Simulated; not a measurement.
Theory: DFT PBE, scalar-relativistic, plane waves, PAW. All cells share a 420 eV cutoff and Γ-centred k meshes spaced at most about 0.3 Å⁻¹ (about 0.25 or finer for metals, 2π included). No spin polarisation.

Temperature and zero-point effects are left out.

Compare these two cells of LiY3, each relaxed at this level.

A.

```xyz
8
Lattice="7.0401 0.0000 0.0000 -3.5201 6.0969 0.0000 0.0000 0.0000 5.5877" Properties=species:S:1:pos:R:3 pbc="T T T"
Li    0.0000    4.0646    1.3969
Li    3.5201    2.0323    4.1908
Y     3.5201    4.0468    1.3969
Y    -1.7446    5.0719    4.1908
Y     1.7754    1.0250    1.3969
Y     0.0000    2.0501    4.1908
Y     5.2647    1.0250    1.3969
Y     1.7446    5.0719    4.1908
```

B.

```xyz
4
Lattice="-2.3741 2.3741 5.2896 2.3741 -2.3741 5.2896 2.3741 2.3741 -5.2896" Properties=species:S:1:pos:R:3 pbc="T T T"
Li    0.0000    0.0000    0.0000
Y     0.0000    2.3741    2.6448
Y     2.3741    0.0000    2.6448
Y     0.0000    0.0000    5.2896
```

Question: Which is lower in energy, and by how much?

Answer: A is lower, by 14 meV/atom. A has the Ni3Sn (D0_19) type, space group P6_3/mmc (No. 194), 30.0 Å³/atom and no gap on its mesh; B has the TiAl3 (D0_22) type, space group I4/mmm (No. 139), 29.8 Å³/atom and no gap. Counting all near atoms (those within 1.25 times the shortest distance at each site), A and B both have Li 12, Y 12. Even the lower one lies +0.18 eV/atom against the reference forms of the elements (uncorrected), so neither is stable at this level. Origin: A, invented; B, reached from a Materials Project cell. The lowest form computed isn't among them: it has Li and Y ordered on fcc sites, space group P4/mmm (No. 123), 29.1 Å³/atom and lies 120 meV/atom below the best shown.

For metals, differences of a few meV/atom aren't resolved. Cells relaxed within their symmetry can be saddle points. Some types were kept out of the candidates beforehand, so the set may lack a known form.
